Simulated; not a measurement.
**³⁹K nuclear quadrupole resonance in K2Si3SnO9**

Cell: a refined structure from the COD, its atoms then relaxed with PBE in this cell.

```
CELL_PARAMETERS angstrom
6.86000 0.00000 0.00000
-3.43000 5.94093 0.00000
0.00000 0.00000 10.12000
ATOMIC_POSITIONS crystal
K 0.33333 0.66667 0.05456
K 0.66667 0.33333 0.55456
K 0.66667 0.33333 0.94544
K 0.33333 0.66667 0.44544
Si 0.38152 0.25815 0.25000
Si 0.12336 0.38152 0.75000
Si 0.74185 0.12336 0.25000
Si 0.61848 0.74185 0.75000
Si 0.87664 0.61848 0.25000
Si 0.25815 0.87664 0.75000
Sn 0.00000 0.00000 0.00000
Sn 0.00000 0.00000 0.50000
O 0.48148 0.08329 0.25000
O 0.39819 0.48148 0.75000
O 0.91671 0.39819 0.25000
O 0.51852 0.91671 0.75000
O 0.60181 0.51852 0.25000
O 0.08329 0.60181 0.75000
O 0.25414 0.24357 0.11322
O 0.01058 0.25414 0.61322
O 0.75643 0.01058 0.11322
O 0.74586 0.75643 0.61322
O 0.98942 0.74586 0.11322
O 0.24357 0.98942 0.61322
O 0.74586 0.75643 0.88678
O 0.98942 0.74586 0.38678
O 0.24357 0.98942 0.88678
O 0.25414 0.24357 0.38678
O 0.01058 0.25414 0.88678
O 0.75643 0.01058 0.38678
```

Sites (sets of like atoms) are named by element and the number of their first atom in this list.

The numbers come from a DFT calculation (r2SCAN, plane waves and PAW, scalar-relativistic, 500 eV cutoff, Γ-centred 4×4×3 k-points, Fermi–Dirac smearing 0.02 eV).

³⁹K: I = 3/2, Q = 60.30 mb (year-2017 value). Static lattice, zero field.

(1) At which frequencies do the ³⁹K NQR lines lie?

(2) And for ⁴¹K (I = 3/2, Q = 73.40 mb) on K?

Results:

(1) For I = 3/2 there is one line, ν = (|C_Q|/2)(1 + η²/3)^½.

```tsv
site	atoms	V_zz (10²¹ V/m²)	C_Q (MHz)	η	line frequencies (MHz)
K	1, 2, 3, 4	3.32	4.84	0.00	2.42
```

(2) C_Q scales with Q to 5.90 MHz, with lines at 2.95 MHz.

An axis of threefold or higher order runs through K, so V_zz lies along it and η is zero.

The largest force is 0.4 eV/Å, so the atoms aren't at the calculated equilibrium and relaxing them would move these values.

The run took 76 s of wall time (76 s of CPU time) and 1.8 GiB at its peak, on 1 thread of Arm Neoverse V2 (aarch64; 8 cores open to the job, memory cap 3.0 GiB, no GPU), a shared host with a load of 0.5 a core.
